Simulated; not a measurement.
La4Y2O9 on the sites of the B-type structure (relaxed group Cm) at its r2SCAN geometry, run in a PAW code at 3 levels of theory. These are computed values for a spin-unpolarised cell that may be hypothetical; none is a measurement.

The r2SCAN input:
```yaml
crystal:
  lattice:
    - [7.2614449473, -1.8379027883, -0.0486889101]
    - [7.2614449473, 1.8379027883, -0.0486889101]
    - [-1.6402105743, 0.0, 8.9035764375]
  atoms:
    - { symbol: "Y", position: [0.371483005, 0.371483005, 0.4986366087] }
    - { symbol: La, position: [0.6333120936, 0.6333120936, 0.4910623777] }
    - { symbol: "Y", position: [0.9726999884, 0.9726999884, 0.1817801014] }
    - { symbol: La, position: [0.3141562626, 0.3141562626, 0.8591540282] }
    - { symbol: La, position: [0.6963923183, 0.6963923183, 0.1437601564] }
    - { symbol: La, position: [0.038418514, 0.038418514, 0.8062643463] }
    - { symbol: O, position: [0.8680839212, 0.8680839212, 0.7037092808] }
    - { symbol: O, position: [0.1805185491, 0.1805185491, 0.9782377479] }
    - { symbol: O, position: [0.1809104149, 0.1809104149, 0.6493572812] }
    - { symbol: O, position: [0.5148212316, 0.5148212316, 0.641994122] }
    - { symbol: O, position: [0.4644295962, 0.4644295962, 0.3268628232] }
    - { symbol: O, position: [0.5059793021, 0.5059793021, 0.0062110794] }
    - { symbol: O, position: [0.8344108289, 0.8344108289, 0.0343815738] }
    - { symbol: O, position: [0.7989153651, 0.7989153651, 0.3894997465] }
    - { symbol: O, position: [0.125468619, 0.125468619, 0.2890887267] }
kpoints:
  mp_grid: { grid: [8, 8, 4] }
  band_path:
    path:
      - [0.0, 0.0, 0.0]
      - [-0.2665999397, 0.2665999397, 0.0]
      - [0.2665999397, 0.7334000603, 0.0]
      - [0.5, 0.5, 0.0]
      - [0.5, 0.5, -0.5]
      - [0.2616000252, 0.7383999748, -0.5]
      - [-0.2616000252, 0.2616000252, -0.5]
      - [0.0, 0.0, -0.5]
      - [0.0, 0.5, -0.5]
      - [-0.104167, 0.375, -0.34375]
    npoints: 1
hamiltonian:
  xc: r2scan
scf:
  occupations: { method: fixed }
  n_extra_bands: 7
output:
  forces: true
  stress: true
  eigenvalues: true
```

Main results, then, where recorded, the levels near the gap in eV from the Fermi energy (columns number the bands from 0), one row a point of the path (Γ, C, C₂, Y₂, M₂, D, D₂, A, L₂, (-0.104, 3/8, -0.344)):
```
Crystal: 15 atoms, lattice volume = 237.358 Å³
Symmetry: 2 space group operations
Space group: Cm (ITA 8)
```
```
Basis set: ecut = 500 eV, 6065 PW (Γ), FFT grids on a1−a2, a2, a3
k-points: 78 of 256 (time reversal used)
SCF converged after 9 iterations
Free energy (F): -37927.614979 eV
Fermi energy:    9.074831 eV
--- Forces (eV/Å), atoms counted from 1 ---
  atom   1  Y     -0.00037      0.00000    -0.00026
  atom   2  La      0.00122      0.00000    -0.00182
  atom   3  Y       0.00007      0.00000      0.00014
  atom   4  La      0.00066      0.00000    -0.00042
  atom   5  La    -0.00143      0.00000      0.00243
  atom   6  La      0.00035      0.00000    -0.00192
  atom   7  O     -0.00085      0.00000      0.00097
  atom   8  O     -0.00025      0.00000      0.00072
  atom   9  O     -0.00119      0.00000      0.00027
  atom  10  O       0.00083      0.00000      0.00161
  atom  11  O       0.00056      0.00000      0.00006
  atom  12  O       0.00071      0.00000    -0.00089
  atom  13  O       0.00041      0.00000    -0.00020
  atom  14  O     -0.00118      0.00000    -0.00079
  atom  15  O       0.00044      0.00000      0.00012
--- Stress (GPa, compression-positive) ---
        0.006614       0.000000       0.002409
        0.000000       0.006650       0.000000
        0.002409       0.000000       0.001645
  P = ⅓ Tr σ = 0.0050 GPa (0.050 kbar)
```
```tsv
band_55	band_56	band_57	band_58	band_59	band_60	band_61	band_62
-0.535	-0.491	-0.271	-0.199	-0.104	4.209	4.580	4.635
-0.483	-0.375	-0.364	-0.259	-0.031	4.791	4.884	5.184
-0.483	-0.375	-0.364	-0.259	-0.031	4.791	4.884	5.184
-0.605	-0.603	-0.550	-0.413	-0.203	3.947	4.780	4.976
-0.668	-0.625	-0.452	-0.416	-0.179	4.249	4.547	5.056
-0.483	-0.394	-0.328	-0.208	0.000	4.797	4.864	5.218
-0.483	-0.394	-0.328	-0.208	0.000	4.797	4.864	5.218
-0.680	-0.459	-0.391	-0.150	-0.128	4.384	4.607	4.848
-0.466	-0.443	-0.370	-0.215	0.000	4.781	4.909	5.185
-0.469	-0.424	-0.379	-0.223	0.001	4.803	4.906	5.198
```

With r2SCAN the valence top lies at k = (-0.104, 3/8, -0.344) and the conduction bottom at Y₂, 3.95 eV higher; the smallest vertical gap, at Y₂, is 4.15 eV.

Problem. In the first input these blocks are replaced (the band path and keys that only write files left aside):
```yaml
kpoints:
  mp_grid: { grid: [4, 4, 2] }
hamiltonian:
  xc: hse06
```
What comes out?

Solution.
```
Basis set: ecut = 420 eV, 4641 PW (Γ), FFT grids on a1−a2, a2, a3
k-points: 14 of 32 (time reversal used)
Exchange kernel: α = 0.2500, screened, ω = 0.2079 Å⁻¹, Wigner–Seitz truncation, v(0) = 1038.0720 eV·Å³, q-mesh 4×4×2
hybrid outer 1: dexx = +9.751e-2 eV, tail = 2.52e-4 eV
hybrid outer 2: dexx = +6.772e-6 eV, tail = 6.75e-8 eV, Δε = 3.46e-3 eV, ΔF = 1.47e-2 eV/Å
hybrid outer 3: dexx = +1.475e-9 eV, tail = 2.06e-9 eV, Δε = 6.25e-5 eV, ΔF = 7.85e-5 eV/Å
hybrid SCF converged: 3 outer / 18 inner (+3 warm-up)
Free energy (F): -37855.363322 eV
Fermi energy:    8.365366 eV
--- Forces (eV/Å), atoms counted from 1 ---
  atom   1  Y       0.08638      0.00000    -0.05056
  atom   2  La    -0.07107      0.00000      0.08236
  atom   3  Y       0.00741      0.00000      0.00688
  atom   4  La    -0.09519      0.00000      0.06526
  atom   5  La      0.05343      0.00000    -0.09059
  atom   6  La      0.02193      0.00000    -0.08656
  atom   7  O       0.02699      0.00000      0.09838
  atom   8  O     -0.01255      0.00000      0.03657
  atom   9  O     -0.00457      0.00000    -0.05787
  atom  10  O       0.00719      0.00000      0.05210
  atom  11  O       0.01504      0.00000      0.00182
  atom  12  O       0.00942      0.00000    -0.03514
  atom  13  O       0.01402      0.00000    -0.02007
  atom  14  O     -0.03084      0.00000      0.01117
  atom  15  O     -0.02761      0.00000    -0.01377
--- Stress (GPa, compression-positive) ---
       -0.931008       0.000000      -0.180803
        0.000000      -1.185445       0.000000
       -0.180803       0.000000      -1.287705
  P = ⅓ Tr σ = -1.1347 GPa (-11.347 kbar)
```
```tsv
band_55	band_56	band_57	band_58	band_59	band_60	band_61	band_62
-0.534	-0.504	-0.253	-0.173	-0.088	5.294	5.719	5.793
-0.493	-0.391	-0.373	-0.252	-0.027	5.932	6.086	6.453
-0.493	-0.391	-0.373	-0.252	-0.027	5.932	6.086	6.453
-0.622	-0.598	-0.559	-0.399	-0.199	5.001	5.881	6.322
-0.678	-0.623	-0.441	-0.425	-0.169	5.349	5.641	6.280
-0.499	-0.406	-0.333	-0.201	-0.001	5.950	6.051	6.530
-0.499	-0.406	-0.333	-0.201	-0.001	5.950	6.051	6.530
-0.690	-0.447	-0.390	-0.138	-0.106	5.507	5.790	6.033
-0.481	-0.455	-0.382	-0.211	0.000	5.930	6.090	6.458
-0.480	-0.439	-0.391	-0.219	0.004	5.956	6.096	6.448
```
HSE06 gives an indirect gap of 5.00 eV, from k = (-0.104, 3/8, -0.344) to Y₂; the least direct gap is 5.20 eV at Y₂. With the atoms held, the mean pressure is -1.1 GPa (compression positive). (The program warns that its thresholds are loose for a hybrid's stress.)

PBE0. Against the first input these blocks differ (the band path and keys that only write files left aside):
```yaml
kpoints:
  mp_grid: { grid: [4, 4, 2] }
hamiltonian:
  xc: pbe0
```

```
Basis set: ecut = 420 eV, 4641 PW (Γ), FFT grids on a1−a2, a2, a3
k-points: 14 of 32 (time reversal used)
Exchange kernel: α = 0.2500, full range, Wigner–Seitz truncation, v(0) = 12768.6221 eV·Å³, q-mesh 4×4×2
hybrid outer 1: dexx = +1.354e-1 eV, tail = 2.41e-4 eV
hybrid outer 2: dexx = +6.916e-6 eV, tail = 1.01e-7 eV, Δε = 3.39e-3 eV, ΔF = 1.12e-2 eV/Å
hybrid outer 3: dexx = +2.498e-9 eV, tail = 1.55e-9 eV, Δε = 5.88e-5 eV, ΔF = 1.62e-4 eV/Å
hybrid SCF converged: 3 outer / 17 inner (+3 warm-up)
Free energy (F): -37851.353301 eV
Fermi energy:    7.976177 eV
--- Forces (eV/Å), atoms counted from 1 ---
  atom   1  Y       0.07904      0.00000    -0.04654
  atom   2  La    -0.06334      0.00000      0.07593
  atom   3  Y       0.00319      0.00000      0.00478
  atom   4  La    -0.08858      0.00000      0.06203
  atom   5  La      0.04869      0.00000    -0.08458
  atom   6  La      0.02477      0.00000    -0.07993
  atom   7  O       0.02378      0.00000      0.08817
  atom   8  O     -0.01405      0.00000      0.03362
  atom   9  O     -0.00371      0.00000    -0.05154
  atom  10  O       0.00482      0.00000      0.04949
  atom  11  O       0.01619      0.00000      0.00015
  atom  12  O       0.00804      0.00000    -0.03361
  atom  13  O       0.01829      0.00000    -0.01680
  atom  14  O     -0.03100      0.00000      0.01165
  atom  15  O     -0.02614      0.00000    -0.01285
--- Stress (GPa, compression-positive) ---
       -0.875811       0.000000      -0.174493
        0.000000      -1.093242       0.000000
       -0.174493       0.000000      -1.196110
  P = ⅓ Tr σ = -1.0551 GPa (-10.551 kbar)
```
```tsv
band_55	band_56	band_57	band_58	band_59	band_60	band_61	band_62
-0.535	-0.506	-0.253	-0.173	-0.090	6.043	6.461	6.544
-0.494	-0.393	-0.375	-0.253	-0.027	6.685	6.844	7.214
-0.494	-0.393	-0.375	-0.253	-0.027	6.685	6.844	7.214
-0.626	-0.600	-0.562	-0.401	-0.201	5.753	6.639	7.069
-0.683	-0.626	-0.440	-0.428	-0.169	6.104	6.397	7.036
-0.501	-0.407	-0.335	-0.202	-0.001	6.704	6.807	7.288
-0.501	-0.407	-0.335	-0.202	-0.001	6.704	6.807	7.288
-0.692	-0.446	-0.390	-0.141	-0.106	6.262	6.545	6.790
-0.483	-0.457	-0.383	-0.212	0.000	6.685	6.845	7.215
-0.482	-0.441	-0.393	-0.219	0.004	6.711	6.851	7.204
```

With PBE0 the valence top lies at k = (-0.104, 3/8, -0.344) and the conduction bottom at Y₂, 5.75 eV higher; the smallest vertical gap, at Y₂, is 5.95 eV. The mean pressure at these positions is -1.1 GPa, compression counted positive. The stress of a hybrid is loosely converged here.

Small level splittings and stresses of the hybrids carry the error of their coarser meshes.

Totals of different functionals can't be compared.

Spin-orbit coupling is left out.

The meshes of the hybrids are coarse, so their gaps aren't converged to the digits shown.

Wall time of the runs with 15 atoms in the input: r2SCAN single point, 19 s; PBE band structure, 20 s; r2SCAN relaxation, 53 s; PBE relaxation, 60 s; PBE0 single point, 2 min; HSE06 single point, 2.2 min. They ran on one NVIDIA H100 GPU, with 2 threads of AMD EPYC 7R13 (Zen 3). This isn't a like-for-like benchmark. The hosts were shared, so the times are rough. The program was a development build.
